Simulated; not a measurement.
# CsAu: a single-point run

Wanted: a converged single-point run for CsAu, and a check of what comes out. The structure is shown as the input types it.

Method: DFT, r2SCAN, PAW with the program's default frozen-core files, scalar-relativistic.

1 further run of the same task is left out (it didn't finish).

### Step 1. The system as given

It takes space group Pm-3m (No. 221, cubic). The conventional cell has a = 3.308 Å, b = 3.308 Å, c = 3.308 Å, α = 90.00°, β = 90.00°, γ = 90.00°. Cs (site symmetry m-3m) is surrounded by 8 Au at 2.86 Å. Au (site symmetry m-3m) has 8 Cs at 2.86 Å as nearest neighbours.

Structure file:

```
CELL_PARAMETERS angstrom
3.30804 0.00000 0.00000
0.00000 3.30804 0.00000
0.00000 0.00000 3.30804
ATOMIC_POSITIONS crystal
Cs 0.00000 0.00000 0.00000
Au 0.50000 0.50000 0.50000
```

### Step 2. Input and run

Input file input.yaml:

```yaml
crystal:
  lattice:
    - [3.30804034, 0.0, 0.0]
    - [0.0, 3.30804034, 0.0]
    - [0.0, 0.0, 3.30804034]
  atoms:
    - { symbol: Cs, position: [0.0, 0.0, 0.0] }
    - { symbol: Au, position: [0.5, 0.5, 0.5] }
kpoints:
  mp_grid: { grid: [7, 7, 7] }
  band_path:
    path:
      - [0.0, 0.0, 0.0]
      - [0.0, 0.5, 0.0]
      - [0.5, 0.5, 0.0]
      - [0.0, 0.0, 0.0]
      - [0.5, 0.5, 0.5]
      - [0.0, 0.5, 0.0]
      - [0.5, 0.5, 0.5]
      - [0.5, 0.5, 0.0]
    npoints: 6
scf:
  occupations: { method: fermi_dirac, width: 0.03 }
  max_iter: 75
hamiltonian:
  xc: r2scan
  pseudopotentials: { kind: paw }
output:
  forces: true
  stress: true
  eigenvalues: true
  efg: { contact_densities: true }
  populations: true
```

Run with:

```
dft run input.yaml --threads 1 --pin off --max-ram 2048MiB --backend cpu --events-out ev --progress --plain --runs-dir out
```

What happens when this is run?

The program finished normally, with warnings (gradients without spin orbit). It gives a pressure of 77 GPa, which is large; a structure far from rest gives such values too, whatever the setting.

All distances are much too short, so cores begin to overlap. The shortest distance in the input is 2.86 Å, between atoms 1 (Cs) and 2 (Au).

Fix: restore the intended size.

Run times: of two timed runs behind this (inputs of 2 atoms), the shorter needed 6.3 s of wall time and the longer 10 s, on one thread of Intel Xeon at 2.6 GHz (Ice Lake). The hosts were shared with other jobs. The program was a development build.
